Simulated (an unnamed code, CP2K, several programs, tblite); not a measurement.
Energy against volume for Hg₂SO, ordered on the zincblende lattice (P-4m2) with 4 atoms a cell, at fixed shape and fractional coordinates, computed by several methods (PBE and r2SCAN, where shown, with plane waves in the unnamed code); the cell shown is that of r2SCAN. With free coordinates or axes held, a curve is too stiff, and on another method's shape its minimum isn't the method's own volume. Space group P-4m2 (No. 115), tetragonal; a = 3.983 Å, c = 5.415 Å in the conventional setting, 21.47 Å³ an atom. O is surrounded by 4 Hg at 2.29 Å; Hg is surrounded by 2 O at 2.29 Å and 2 S at 2.54 Å; S is surrounded by 4 Hg at 2.54 Å. No spin polarisation. The prototype was imposed, so other structures may be more stable. Energies count from each curve's lowest point; fits are third-order Birch-Murnaghan.

```
O Hg S
1.0
     3.98265    0.00000    0.00000
     0.00000    3.98265    0.00000
     0.00000    0.00000    5.41479
O Hg S
1 2 1
Cartesian
  0.0000 0.0000 0.0000
  0.0000 1.9913 4.2779
  1.9913 0.0000 1.1369
  1.9913 1.9913 2.7074
```

PBE, on the shape of its own relaxed cell:
```csv
V (Å³/atom),E (meV/atom)
20.995,17.78
21.665,4.18
22.335,0.00
23.005,3.72
23.675,14.10
```
V₀ = 22.33 Å³ an atom and B₀ = 63 GPa.

**Question.** PBE/SZV (CP2K), on the shape of the cell shown, gives
```tsv
V (Å³/atom)	E (meV/atom)
18.895	231.44
20.183	92.44
21.472	21.67
22.760	0.00
24.048	13.07
```
What equilibrium volume and bulk modulus follow?

**Answer.** V₀ = 22.85 Å³ an atom and B₀ = 75 GPa.

GFN1-xTB (tblite), on the shape of the cell shown, as a cluster of 72 atoms at the zone centre:

| V (Å³/atom) | E (meV/atom) |
| --- | --- |
| 18.895 | 0.00 |
| 20.183 | 2.36 |
| 21.472 | 27.61 |
| 22.760 | 69.80 |
| 24.048 | 124.86 |

V₀ = 19.41 Å³ an atom and B₀ = 50 GPa. The lowest point lies at an end of the range, so the fit is barely bracketed.

r2SCAN, on the shape of its own relaxed cell:

| V (Å³/atom) | E (meV/atom) |
| --- | --- |
| 20.183 | 20.39 |
| 20.828 | 4.79 |
| 21.472 | 0.00 |
| 22.116 | 4.28 |
| 22.760 | 16.17 |

V₀ = 21.47 Å³ an atom and B₀ = 75 GPa.

PBE/DZVP (CP2K), on the shape of the cell shown:

| V (Å³/atom) | E (meV/atom) |
| --- | --- |
| 18.895 | 165.78 |
| 20.183 | 61.35 |
| 21.472 | 11.34 |
| 22.760 | 0.00 |
| 24.048 | 15.66 |

V₀ = 22.59 Å³ an atom and B₀ = 61 GPa.

Wall-clock times, where recorded: PBE single point in the unnamed code (5 runs, 4 atoms), 3.9 to 4.1 s each on 2 threads; r2SCAN single point in the unnamed code (5 runs, 4 atoms), 8.5 to 9.9 s each on 2 threads. They ran on Arm Neoverse V1. The times give a sense of scale, and aren't a controlled comparison. The hosts were shared, so the times are rough. The unnamed code was a development build.
